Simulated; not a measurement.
Input

```yaml
crystal:
  lattice:
    - [0.0, 2.2755277951, 2.2755277951]
    - [2.2755277951, 0.0, 2.2755277951]
    - [2.2755277951, 2.2755277951, 0.0]
  atoms:
    - { symbol: Li, position: [0.0, 0.0, 0.0] }
hamiltonian:
  xc: rpbe
  pseudopotentials:
    kind: paw
    paw:
      Li: "pseudopotentials/Li.paw"
basis:
  ecutwfc: 420
  fft_grid_basis: typed
kpoints:
  mp_grid: { grid: [14, 14, 14], shift: [0, 0, 0] }
magnetization:
  spin_polarized: false
scf:
  occupations: { method: fermi_dirac, width: 0.1 }
  lower_state_search: "off"
output:
  stress: true
  write_density: true
  write_potential: true
  elf: true
  volumetric_format: npy
```

Terminal output

```
Engine: dft, aarch64-unknown-linux-gnu
Pseudopotentials: kind: paw
Pseudopotential: Li, paw, valence charge 3, recommended cutoff 420 eV (normal) 
Functional definition: RPBE
  parameter kappa = 0.804
  parameter beta = 0.06672455060314922
  exchange = rpbe_x(kappa = kappa, mu = beta*pi^2/3)
  correlation = pbe_c(beta = beta)
Crystal: 1 atoms, lattice volume = 23.565 Å³
Basis set: ecut = 420 eV, 459 PW (Γ)
Bands: 6, of which v1, the nominal top of the filled ones, is band 2 counted from 1 (1 counted from 0)
Symmetry: 48 space group operations
Space group: Fm-3m (ITA 225), of the structure as read, at distance tolerance 2.9e-5 Å
k-points: 104 of 2744
Non-local potential: Li, projectors of the file, l = 0: 3, l = 1: 2, l = 2: 1
PAW form: soft (Blöchl's): semilocal exchange-correlation on the pseudo side does not see the compensation charge
PAW one-centre angular grid: Li, 110 points (default); XC on 64 Gauss nodes
Initial density: superposition of atomic densities (neutral atoms: chi_scale 0, normalization atom), corrected by the library's trained network
Initial wavefunctions: pseudopotential atomic-orbital guess
Functional: x = rpbe, c = pbe(β = 0.06672455060314922)
SCF iter   1: F=—  HF=-205.440000 eV  |F-HF|=—  |Δ(HF+E_count)|=         —  Δρ=1.08e-3  dr2=8.49e-5  ethr=1.77e-3  ⟨swp⟩=4.1  Hψ=4793  notcnv=0
SCF iter   2: F=—  HF=-205.439723 eV  |F-HF|=—  |Δ(HF+E_count)|=   2.77e-4  Δρ=4.44e-4  dr2=1.52e-5  ethr=2.83e-6  ⟨swp⟩=2.1  Hψ=1568  notcnv=0
SCF iter   3: F=—  HF=-205.439677 eV  |F-HF|=—  |Δ(HF+E_count)|=   4.68e-5  Δρ=2.28e-5  dr2=1.08e-7  ethr=5.05e-7  ⟨swp⟩=2.5  Hψ=785  notcnv=0
iter 4 did not close the SCF: its close was put off for the readings that it lacked (scf_convergence_deferred on its scf_iter line)
SCF iter   4: F=-205.439677 eV  HF=-205.439677 eV  |F-HF|=3.60e-9  |Δ(HF+E_count)|=   3.65e-8  Δρ=4.45e-6  dr2=2.23e-9  ethr=3.59e-9  ⟨swp⟩=2.6  Hψ=790  notcnv=0
iter 5 did not close the SCF: its close was put off for the readings that it lacked (scf_convergence_deferred on its scf_iter line)
SCF iter   5: F=-205.439677 eV  HF=-205.439677 eV  |F-HF|=1.76e-12  |Δ(HF+E_count)|=   2.92e-9  Δρ=4.13e-7  dr2=3.07e-11  ethr=7.44e-11  ⟨swp⟩=2.5  Hψ=785  notcnv=0
SCF iter   6: F=-205.439677 eV  HF=-205.439677 eV  |F-HF|=5.68e-14  |Δ(HF+E_count)|=  1.36e-12  Δρ=1.95e-8  dr2=5.57e-14  ethr=1.02e-12  ⟨swp⟩=2.0  Hψ=1910  notcnv=0
SCF 1 converged in 6 iterations: F = -205.439677 eV  dr2 = 5.57e-14
SCF converged after 6 iterations
Free energy (F): -205.439677 eV
Harris-Foulkes:  -205.439677 eV  (|F-HF|=5.68e-14)
Internal energy: -205.424523 eV  (E = F + TS)
E sigma→0 (E₀):  -205.432100 eV
Entropy (-TS):   -0.015153 eV (-15.153 meV/atom)
Fermi energy:    0.614045 eV
--- Per-component energies (eV) ---
  E_band       = -93.310617
  E_kinetic    = 20.728953
  E_local      = -136.758608  (includes V_loc(G=0)·N_el)
  E_nonlocal   = -33.340826
  E_hartree    = 40.757711
  E_xc         = -9.949512
  E_vxc        = -12.697190  (∫ρ·V_xc dr)
  E_paw        = -21.582519  (= ΣΔE_a)
  E_vpaw       = -12.758388  (= ΣTr[D̂ρ^β])
  E_aug_tail   = 0.000022  (compensation charges beyond the density's cutoff)
  E_ewald      = -65.279745
  E_smearing   = -0.015153  (= −TS)
  E_closure    = -0.000000  (closes the sum)
  Σ components = -205.439677   (vs F -205.439677, Δ=0.00e0)
--- Stress (GPa, compression-positive) ---
       -1.241810      -0.000000       0.000000
        0.000000      -1.241810       0.000000
        0.000000      -0.000000      -1.241810
  P = ⅓ Tr σ = -1.2418 GPa (-12.418 kbar)
--- Band table (eV; the first three rows and the last of 104) ---
  k-point 0: bands = ["-46.3222", "-2.7545", "13.6555", "13.6555", "13.6555", "17.1839"]
  k-point 1: bands = ["-46.3217", "-2.6678", "12.7501", "13.4695", "13.4695", "16.5102"]
  k-point 2: bands = ["-46.3204", "-2.4076", "10.8462", "13.0780", "13.0780", "16.4865"]
  k-point 103: bands = ["-46.3097", "3.3808", "4.3909", "4.6763", "8.1697", "15.9614"]
```

Command:

```sh
dft run input.yaml --threads 2 --pin off --max-ram 5120MiB --backend cpu --events-out ev --progress --plain --runs-dir out
```

On 2 threads of Arm Neoverse V2 (shared host) this took about 0.66 s of wall time and 1.2 s of CPU time.
